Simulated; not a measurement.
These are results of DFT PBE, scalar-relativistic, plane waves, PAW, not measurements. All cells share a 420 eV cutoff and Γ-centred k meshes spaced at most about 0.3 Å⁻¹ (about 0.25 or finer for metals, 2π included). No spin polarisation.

Temperature and zero-point effects are left out.

Compare these two cells of SiSn₄, each relaxed at this level.

A.

```xyz
5
Lattice="3.9204 -4.4645 0.0000 3.9204 4.4645 0.0000 0.0000 0.0000 3.8687" Properties=species:S:1:pos:R:3 pbc="T T T"
Si    3.9204    0.0000    1.9343
Sn    3.9204   -2.7572    1.9343
Sn    1.9180    0.0000    0.0000
Sn    5.9228    0.0000    0.0000
Sn    3.9204    2.7572    1.9343
```

B.

```xyz
5
Lattice="5.5566 0.0000 0.0000 0.0000 3.8858 0.0000 -0.4142 0.0000 6.1457" Properties=species:S:1:pos:R:3 pbc="T T T"
Si    2.5712    1.9429    3.0728
Sn    4.1223    1.9429    0.7910
Sn    0.9483    0.0000    1.8994
Sn    4.1941    0.0000    4.2463
Sn    1.0201    1.9429    5.3547
```

**Question.** Which is lower in energy, and by how much?

**Answer.** B is lower, by 27 meV/atom. A has space group Cmmm (No. 65), 27.1 Å³/atom and no gap on its mesh; B has space group P2/m (No. 10), 26.5 Å³/atom and no gap. Counting Sn atoms around Si (those within 1.25 times the shortest such distance or 1.15 times the sum of covalent radii), A and B both have Si 6. Even the lower one lies +0.19 eV/atom against the reference forms of the elements (uncorrected), so neither is stable at this level. Origin: A, invented; B, invented, then shaken at random and relaxed again. Shaken at random and relaxed again, A falls into B, 27 meV/atom lower, so it is a saddle point or a shallow minimum. The lowest form computed isn't among them: it has space group I4/mmm (No. 139), 26.2 Å³/atom and lies 4 meV/atom below the best shown.

For metals, differences of a few meV/atom aren't resolved. Cells without such a test can be saddle points. Some structure types and database cells were kept out of the candidates from the start, so a known form may be missing.
